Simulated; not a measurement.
**An added O started as a split pair with an O atom in rocksalt MgO, 65 atoms, charge −1**

All numbers come from an electronic-structure code (PAW, plane waves, no spin–orbit coupling) at the single k point (¼, ¼, ¼) without its symmetry partners. The atoms were relaxed with PBEsol in a fixed cell; other functionals are single points on those atoms unless said otherwise. The valence top and gap of the host come from its small cell on a dense mesh, with the band extrema sought between the mesh points, lined up by the mean potential, PBEsol gap 4.62 eV, HSE06 gap 6.46 eV, r²SCAN gap 5.61 eV. The charge correction uses an assumed dielectric constant of 9.8.

Cell: a = 8.429 Å, b = 8.429 Å, c = 8.429 Å, α = 90.00°, β = 90.00°, γ = 90.00°.

Nearest atoms after relaxation, from the placed atom (for vacancies from the middle of the vacant sites): Mg at 1.85 Å, Mg at 1.85 Å, Mg at 1.85 Å, O at 1.88 Å, O at 2.45 Å, O at 2.45 Å, O at 2.46 Å, Mg at 2.63 Å.

Chemical potentials μ are those of reference phases of the elements at zero temperature by the same functional (the usual solids, diamond for C, grey Sn, and the molecules H2, N2, O2, F2, Cl2, Br2 and S8).

| functional | E(defect) − E(host) − Σ nμ + q·E_VBM (eV) | monopole (eV) | alignment (eV) | formation energy at E_F = VBM (eV) | moment (μB) | wall time, shared host |
| --- | --- | --- | --- | --- | --- | --- |
| PBEsol | 6.38 | 0.25 | 0.10 | 6.73 | 1.0 | 21 s on NVIDIA H100 (relaxation) |

Task: Estimate the formation energy and moment that HSE06 gives on these atoms.

Result: 8.05 eV at E_F = VBM (7.70 eV before the monopole term 0.25 eV and the alignment 0.10 eV), moment 1.0 μB. r²SCAN gives 7.09 eV.

Task: How does the monopole term follow by hand for this cubic cell?

Result: q²·α·e²/(4πε₀)/(2εL) with the Madelung constant α = 2.837 and e²/4πε₀ = 14.40 eV·Å: 1 × 2.837 × 14.40 / (2 × 9.8 × 8.429) = 0.25 eV.

HSE06 one-electron levels near the gap (the ten most localised at most), from the host's valence top, not corrected for the charge's images:

```tsv
level (eV)	spin	filling	atoms sharing it	element of the atom with most weight
0.19	down	1.00	19.4	O
0.28	up	1.00	13.6	O
0.39	down	1.00	12.2	O
0.72	up	1.00	5.6	O
0.73	down	1.00	6.4	O
0.83	up	1.00	5.9	O
1.02	down	1.00	4.9	O
1.12	down	1.00	5.2	O
2.65	up	1.00	3.1	O
6.43	down	0.00	3.1	O
```

r²SCAN one-electron levels near the gap (the ten most localised at most), from the host's valence top, not corrected for the charge's images:

```csv
level (eV),spin,filling,atoms sharing it,element of the atom with most weight
0.27,down,1.00,15.9,O
0.36,up,1.00,12.1,O
0.47,down,1.00,11.4,O
0.57,down,1.00,7.9,O
0.87,up,1.00,5.2,O
0.97,up,1.00,5.5,O
1.17,down,1.00,4.6,O
1.24,down,1.00,5.0,O
2.83,up,1.00,3.1,O
5.13,down,0.00,3.0,O
```

All elements are taken at their own reference at once; growth conditions shift these energies, within the limits that competing phases set.

One k point and a cell of this size can leave errors of several tenths of an eV in such numbers.
